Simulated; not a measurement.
The elements of this relaxed trial crystal are hidden behind letters.

```
lattice vectors (Å)
   4.6572   -2.9699    0.0000
   4.6572    2.9699    0.0000
  -0.0528    0.0000    4.6554
fractional positions
X 0.5000 0.0000 0.0000
X 0.0000 0.5000 0.0000
X 0.0000 0.0000 0.5000
Z 0.5000 0.5000 0.5000
Q 0.6557 0.1467 0.6986
Q 0.1467 0.6557 0.6986
Q 0.8533 0.3443 0.3014
Q 0.3443 0.8533 0.3014
Q 0.3492 0.3492 0.1969
Q 0.8458 0.8458 0.1943
Q 0.6508 0.6508 0.8031
Q 0.1542 0.1542 0.8057
```

The calculation used DFT PBE, scalar-relativistic, plane waves, PAW. Plane waves to 420 eV, an 8×8×8 mesh through Γ for the 12-atom cell and 0.10 eV Gaussian smearing; collinear spin.

```
Space group                               : C2/m (No. 12)
Conventional cell                         : a = 9.314 Å, b = 5.940 Å, c = 4.656 Å, β = 90.6°
Volume per atom                           : 10.73 Å³
Density                                   : 4.81 g/cm³
Energy over the elements                  : −2.47 eV/atom
Gap on the 8×8×8 mesh of the 12-atom cell : 0 eV (a metal)
Net moment per atom                       : 0.17 μB
```

Energies are uncorrected and count from the elements' standard states at the same level.

Problem. X is a d-block element of period 4, Z is a d-block element of period 5 and Q is a p-block element of period 2. Which elements are they?

Solution. X = Ti, Z = Ru, Q = O, so the formula is Ti3RuO8. Density times volume gives a mean mass of 4.81 × 10.73/1.6605 = 31.1 u per atom, and this set has 31.1 u. Around Ti on a site of symmetry -1 lie 6 O at 1.95–2.00 Å; around Ru lie 6 O at 1.98–2.00 Å and 2 Ti at 2.97 Å; around O on a site of symmetry 1 lie 2 Ti at 1.96–2.00 Å and 1 Ru at 2.00 Å; 3 more sites not described. Other sets within the hints have nearly the same mass, so mass alone doesn't settle it; this one was computed.

Another magnetic order may lie lower. A later test with randomly moved atoms ended 1 meV/atom lower on a coarse mesh, in C2 at a loose tolerance, which is no clear verdict on its stability.

Wall times with 12 atoms in the input, where recorded: PBE single point, 14 s; PBE cell relaxation, 2.2 min. They ran on 4 threads of Arm Neoverse V1. Launch command: `dft run input.yaml --threads 4 --pin off --max-ram 8192MiB --backend cpu --events-out ev --progress --plain --runs-dir out`. Each time covers all that its run computed. The hosts were shared, and the program was a development build.
